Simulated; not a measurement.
Input, command and steps of a relaxation.

```yaml
crystal:
  lattice:
    - [-2.2924202687, 2.2924202687, 5.6314752344]
    - [2.2924202687, -2.2924202687, 5.6314752344]
    - [2.2924202687, 2.2924202687, -5.6314752344]
  atoms:
    - { symbol: Rb, position: [0.1365, 0.1365, 0.0] }
    - { symbol: Fe, position: [0.5221, 0.5221, 0.0], spin: 3.74 }
    - { symbol: Cl, position: [0.8858, 0.3858, 0.5], spin: 0.13 }
    - { symbol: Cl, position: [0.3858, 0.8858, 0.5], spin: 0.13 }
    - { symbol: Cl, position: [0.7504, 0.7504, 0.0], spin: 0.14 }
basis:
  ecutwfc: 420
kpoints:
  mp_grid: { grid: [6, 6, 6] }
hamiltonian:
  xc: pbe
scf:
  occupations: { method: gaussian, width: 0.1 }
  lower_state_search: "off"
output:
  forces: true
  stress: true
  eigenvalues: true
  populations: true
magnetization:
  spin_polarized: true
relax:
  adjacent_minimum: "off"
  f_tol: 0.04
  max_steps: 70
  cell: { stress_tol: 0.4 }
```

```bash
dft run input.yaml --threads 1 --pin off --max-ram 2560MiB --backend cpu --events-out ev --progress --plain --runs-dir out
```

Computed with an electronic-structure code, DFT PBE, scalar-relativistic, plane waves, PAW.

Of 9 frames 9 are shown, positions in Å and forces in eV/Å; the SCF threshold varies from step to step. Steps run on the plane waves of an earlier cell, with a Pulay correction in the pressure. The basis is chosen afresh for the last frame, the zero of the energies, and at times for earlier ones too; energy and pressure step there, also at an unchanged geometry.

```xyz
5
Lattice="-2.2924 2.2924 5.6315 2.2924 -2.2924 5.6315 2.2924 2.2924 -5.6315" Properties=species:S:1:pos:R:3:forces:R:3 pbc="T T T" step=1 free_energy_over_end_meV_per_atom=739.49 pressure_GPa=2.62
Rb    0.0000    0.0000    1.5374    0.0000    0.0000    0.3083
Fe    0.0000    0.0000    5.8804    0.0000    0.0000   -0.7270
Cl    0.0000    2.2924    4.3452    0.0000    0.0000    2.9624
Cl    2.2924    0.0000    4.3452    0.0000    0.0000    2.9624
Cl    0.0000    0.0000    8.4517    0.0000    0.0000   -5.5060
5
Lattice="-2.3153 2.3153 5.5826 2.3153 -2.3153 5.5826 2.3153 2.3153 -5.5826" Properties=species:S:1:pos:R:3:forces:R:3 pbc="T T T" step=2 free_energy_over_end_meV_per_atom=407.93 pressure_GPa=1.03
Rb    0.0000    0.0000    1.5425    0.0000    0.0000    0.2329
Fe    0.0000    0.0000    5.7794    0.0000    0.0000   -0.6844
Cl    0.0000    2.3153    4.4204    0.0000    0.0000    2.1244
Cl    2.3153    0.0000    4.4204    0.0000    0.0000    2.1244
Cl    0.0000    0.0000    8.1839    0.0000    0.0000   -3.7972
5
Lattice="-2.3260 2.3260 5.5278 2.3260 -2.3260 5.5278 2.3260 2.3260 -5.5278" Properties=species:S:1:pos:R:3:forces:R:3 pbc="T T T" step=3 free_energy_over_end_meV_per_atom=196.24 pressure_GPa=1.51
Rb    0.0000    0.0000    1.5441    0.0000    0.0000    0.1836
Fe    0.0000    0.0000    5.6677    0.0000    0.0000   -1.0587
Cl    0.0000    2.3260    4.4940    0.0000    0.0000    1.3258
Cl    2.3260    0.0000    4.4940    0.0000    0.0000    1.3258
Cl    0.0000    0.0000    7.9081    0.0000    0.0000   -1.7773
5
Lattice="-2.3475 2.3475 5.5258 2.3475 -2.3475 5.5258 2.3475 2.3475 -5.5258" Properties=species:S:1:pos:R:3:forces:R:3 pbc="T T T" step=4 free_energy_over_end_meV_per_atom=82.31 pressure_GPa=2.41
Rb    0.0000    0.0000    1.5712    0.0000    0.0000    0.1448
Fe    0.0000    0.0000    5.5652    0.0000    0.0000   -1.3904
Cl    0.0000    2.3475    4.6248    0.0000    0.0000    0.5754
Cl    2.3475    0.0000    4.6248    0.0000    0.0000    0.5754
Cl    0.0000    0.0000    7.7129    0.0000    0.0000    0.0941
5
Lattice="-2.3675 2.3675 5.8073 2.3675 -2.3675 5.8073 2.3675 2.3675 -5.8073" Properties=species:S:1:pos:R:3:forces:R:3 pbc="T T T" step=5 free_energy_over_end_meV_per_atom=24.81 pressure_GPa=1.16
Rb    0.0000    0.0000    1.6603    0.0000    0.0000    0.1008
Fe    0.0000    0.0000    5.7310    0.0000    0.0000   -0.4464
Cl    0.0000    2.3675    4.9897    0.0000    0.0000    0.2015
Cl    2.3675    0.0000    4.9897    0.0000    0.0000    0.2015
Cl    0.0000    0.0000    7.9563    0.0000    0.0000   -0.0575
5
Lattice="-2.3987 2.3987 6.0889 2.3987 -2.3987 6.0889 2.3987 2.3987 -6.0889" Properties=species:S:1:pos:R:3:forces:R:3 pbc="T T T" step=6 free_energy_over_end_meV_per_atom=4.34 pressure_GPa=-0.22
Rb    0.0000    0.0000    1.8486    0.0000    0.0000   -0.0031
Fe    0.0000    0.0000    5.9017    0.0000    0.0000   -0.1982
Cl    0.0000    2.3987    5.3132    0.0000    0.0000    0.0753
Cl    2.3987    0.0000    5.3132    0.0000    0.0000    0.0753
Cl    0.0000    0.0000    8.1782    0.0000    0.0000    0.0506
5
Lattice="-2.3883 2.3883 6.3083 2.3883 -2.3883 6.3083 2.3883 2.3883 -6.3083" Properties=species:S:1:pos:R:3:forces:R:3 pbc="T T T" step=7 free_energy_over_end_meV_per_atom=2.33 pressure_GPa=-0.33
Rb    0.0000    0.0000    1.9560    0.0000    0.0000   -0.0454
Fe    0.0000    0.0000    6.0808    0.0000    0.0000    0.0306
Cl    0.0000    2.3883    5.5386    0.0000    0.0000    0.0244
Cl    2.3883    0.0000    5.5386    0.0000    0.0000    0.0244
Cl    0.0000    0.0000    8.3978    0.0000    0.0000   -0.0340
5
Lattice="-2.3852 2.3852 6.2534 2.3852 -2.3852 6.2534 2.3852 2.3852 -6.2534" Properties=species:S:1:pos:R:3:forces:R:3 pbc="T T T" step=8 free_energy_over_end_meV_per_atom=1.75 pressure_GPa=-0.03
Rb    0.0000    0.0000    1.9097    0.0000    0.0000   -0.0266
Fe    0.0000    0.0000    6.0282    0.0000    0.0000    0.0001
Cl    0.0000    2.3852    5.4998    0.0000    0.0000    0.0004
Cl    2.3852    0.0000    5.4998    0.0000    0.0000    0.0004
Cl    0.0000    0.0000    8.3346    0.0000    0.0000    0.0255
5
Lattice="-2.3852 2.3852 6.2534 2.3852 -2.3852 6.2534 2.3852 2.3852 -6.2534" Properties=species:S:1:pos:R:3:forces:R:3 pbc="T T T" step=9 free_energy_over_end_meV_per_atom=0.00 pressure_GPa=0.11
Rb    0.0000    0.0000    1.9097    0.0000    0.0000   -0.0261
Fe    0.0000    0.0000    6.0282    0.0000    0.0000    0.0024
Cl    0.0000    2.3852    5.4998    0.0000    0.0000   -0.0003
Cl    2.3852    0.0000    5.4998    0.0000    0.0000   -0.0003
Cl    0.0000    0.0000    8.3346    0.0000    0.0000    0.0242
```

The start puts this composition into another compound's structure type, which needn't suit it. At the end the space group is I4mm (tolerance 0.05 Å).

Time: 6.6 min on 1 thread of Arm Neoverse V2 (shared host), peak memory 0.7 GiB.

The state reached may not be the lowest one. The k mesh is coarse. The cell holds one magnetic atom, so it can only be ferromagnetic; an antiferromagnetic order may lie lower.